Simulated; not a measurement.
# Trial structures of Cd5O2: starts and ends

Computed with DFT PBE, scalar-relativistic, plane waves, PAW. All cells share a 420 eV cutoff and Γ-centred k meshes spaced about 0.3 Å⁻¹ or finer (0.25 for metals, 2π included). No spin polarisation in the final relaxations.

Each guess was relaxed in cell and atoms at zero pressure, within the symmetry of its start. Temperature and zero-point effects are left out. Coordination counts Cd atoms around O (those within 1.25 times the shortest such distance or 1.15 times the sum of covalent radii, 1.27 where that leaves under three; a plus sign parts nearer from farther groups).

```csv
guess,made from,start group,V start (Å³/atom),end group,V end (Å³/atom),coordination at the end,gap on mesh (eV),E over the lowest end (meV/atom)
1,Cu5Ge2 type,R-3m,19.0,R-3m,20.7,O 3+1,0,108
2,a cell proposed by chemical analogy,R-3m,18.8,?,?,?,?,?
3,a cell proposed by chemical analogy,P-3m1,18.8,P-3m1,17.8,O 6,0,0
4,a cell proposed by chemical analogy,I4/mmm,18.8,I4/mmm,18.1,O 6,0,40
```

Guess 2 as it starts:

```xyz
7
Lattice="1.6250 0.9382 14.4000 -1.6250 0.9382 14.4000 0.0000 -1.8764 14.4000" Properties=species:S:1:pos:R:3 pbc="T T T"
Cd    0.0000    0.0000   25.9200
Cd    0.0000    0.0000    8.6400
Cd    0.0000    0.0000   34.5600
Cd    0.0000    0.0000   17.2800
Cd    0.0000    0.0000    0.0000
O     0.0000    0.0000   38.8800
O     0.0000    0.0000    4.3200
```

Problem. Predict the end of this guess and its energy over the lowest end.

Solution. It ends in space group R-3m (No. 166), with a = 3.350 Å, c = 38.414 Å, 17.8 Å³/atom and no gap; its coordination is O 6. It lies 34 meV/atom over the lowest end, above guess 3 and within the noise of guess 4. Counting Cd atoms around O, this end and the lowest (guess 3) both have O 6.

```
Cd O
1.0
     1.67480    0.96694   12.80464
    -1.67480    0.96694   12.80464
     0.00000   -1.93389   12.80464
Cd O
5 2
Direct
  0.60493 0.60493 0.60493
  0.19718 0.19718 0.19718
  0.80282 0.80282 0.80282
  0.39507 0.39507 0.39507
  0.00000 0.00000 0.00000
  0.90142 0.90142 0.90142
  0.09858 0.09858 0.09858
```

Formation energies are uncorrected and refer to the elements' standard structures at the same level (O₂ as a molecule).

Problem. Is the lowest end bound against the elements?

Solution. Yes: its formation energy is −0.52 eV/atom. It lies below the elements, which doesn't yet make it stable against other compounds or structures.

The k mesh leaves some 4 meV/atom of noise in the energy of each metallic cell. Cells relaxed within their symmetry can be saddle points. A lower structure may well exist outside this small set. Some structure types and database cells were kept out of the candidates from the start, so a known form may be missing.

The three ends with six Cd around O are denser and lower in energy than the 3+1 end, as expected for a largely ionic oxide that gains Madelung energy from a fuller cation shell. Coordination doesn't settle the rest of the order, since the six-coordinate ends still differ by up to 40 meV/atom; the packing of the surplus cadmium and the spacing of the oxygen layers probably decide there.

In the relaxed guess 2, each oxygen layer lies between two cadmium layers, in octahedral sites like those of rocksalt CdO, and these slabs meet through Cd–Cd contacts. Oxide ions can take up only part of the cadmium valence electrons. The remainder fill broad Cd s–p bands, so the missing gap follows from the composition and is hardly a PBE artefact.

Cd–O bonding alone can account for the negative formation energy. The harder test is separation into CdO and cadmium metal, the familiar phases at this composition, which probably wins.

Timing: 8 of the runs behind this (inputs of 7 atoms; 1 unconverged or failed) lasted 34 s to 7.5 min of wall time each (median 68 s), on one thread of Intel Xeon 6975P-C (Granite Rapids). Launch command: `dft run input.yaml --threads 1 --pin off --max-ram 2560MiB --backend cpu --events-out ev --progress --plain --runs-dir out`. The hosts were shared with other jobs. The program was a development build.
